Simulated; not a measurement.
Computed with DFT PBE, scalar-relativistic, plane waves, PAW. All cells share a 420 eV cutoff and Γ-centred k meshes spaced at most about 0.3 Å⁻¹ (2π included). No spin polarisation.

Temperature and zero-point effects are left out.

Compare these two cells of Sn₂PbS₃, each relaxed at this level.

A.

```xyz
12
Lattice="6.1541 -5.9462 0.0000 6.1541 5.9462 0.0000 0.0000 0.0000 4.3416" Properties=species:S:1:pos:R:3 pbc="T T T"
Sn    8.2127   -1.5025    1.2954
Sn    4.0955   -1.5025    1.2954
Sn    8.2127    1.5025    3.4662
Sn    4.0955    1.5025    3.4662
Pb    6.1541    4.3921    1.1774
Pb    6.1541   -4.3921    3.3482
S     6.1541    1.7160    0.8829
S     2.0767    1.8382    0.9302
S    10.2315    1.8382    0.9302
S     6.1541   -1.7160    3.0537
S     2.0767   -1.8382    3.1011
S    10.2315   -1.8382    3.1011
```

B.

```xyz
12
Lattice="7.4003 0.0000 0.0000 0.0000 4.2353 0.0000 -0.2598 0.0000 10.2543" Properties=species:S:1:pos:R:3 pbc="T T T"
Sn    6.8269    2.2352    1.6088
Sn    2.9057    0.1278    1.7735
Sn    0.3136    0.1176    8.6455
Sn    4.2348    2.2454    8.4808
Pb    1.7856    2.1677    5.1236
Pb    5.3549    0.0500    5.1307
S     0.6785    4.1396    3.2796
S     4.0450    2.0128    3.4555
S     1.6471    2.0241    0.1171
S     5.4934    4.1417   10.1372
S     6.4620    2.0219    6.9747
S     3.0955    4.1304    6.7989
```

Question: Which form is favoured at zero pressure, and by what margin per atom?

Answer: A is lower, by 7 meV/atom. A has space group Cmc2_1 (No. 36), 26.5 Å³/atom and a gap of 0.95 eV on its mesh; B has Sn and Pb ordered on rock salt sites, space group P2_1 (No. 4), 26.8 Å³/atom and a gap of 0.86 eV. Counting S atoms around Pb and Sn (those within 1.25 times the shortest such distance or 1.15 times the sum of covalent radii, 1.27 where that leaves under three; a plus sign parts nearer from farther groups; a slash parts the counts of unlike sites), A has Sn 3+2, Pb 3+2 and B has Sn 3+2/3+3, Pb 6. In A, Sn has 3 S at 2.63–2.73 Å and 2 S at 3.26–3.31 Å; Pb has 3 S at 2.69–2.84 Å and 2 S at 3.20 Å; S on a site of symmetry m has 1 Pb at 2.69 Å and 2 Sn at 2.72 Å; 1 more site not described. In B, Sn on its first site is surrounded by 3 S at 2.68–2.83 Å, 2 S at 3.09–3.13 Å and 1 S at 3.35 Å; around Pb lie 3 S at 2.81–2.92 Å, 2 S at 3.11–3.12 Å and 1 S at 3.30 Å; S on its first site is surrounded by 2 Sn at 2.70–2.83 Å, 1 Pb at 2.92 Å, 2 Pb at 3.12–3.30 Å and 1 Sn at 3.13 Å; 3 more sites not described. Origin: A and B, each invented, then shaken at random and relaxed again. Checks on A: phonons real on a 1×1×2 q mesh, imaginary between its points (to 31i cm⁻¹, which can come from the interpolation). Checks on B: phonons real on a 1×2×1 q mesh, imaginary between its points (to 38i cm⁻¹, which can come from the interpolation).

No dispersion correction is applied, so the spacing and binding between layers, chains or molecules are poorly described (Cmc2_1), and this can change margins and order among such cells. These runs have no spin–orbit coupling, which can matter for Pb. Kohn–Sham gaps at this level usually fall short of measured ones. The missing spin–orbit coupling can work the other way here. Cells relaxed within their symmetry can be saddle points.
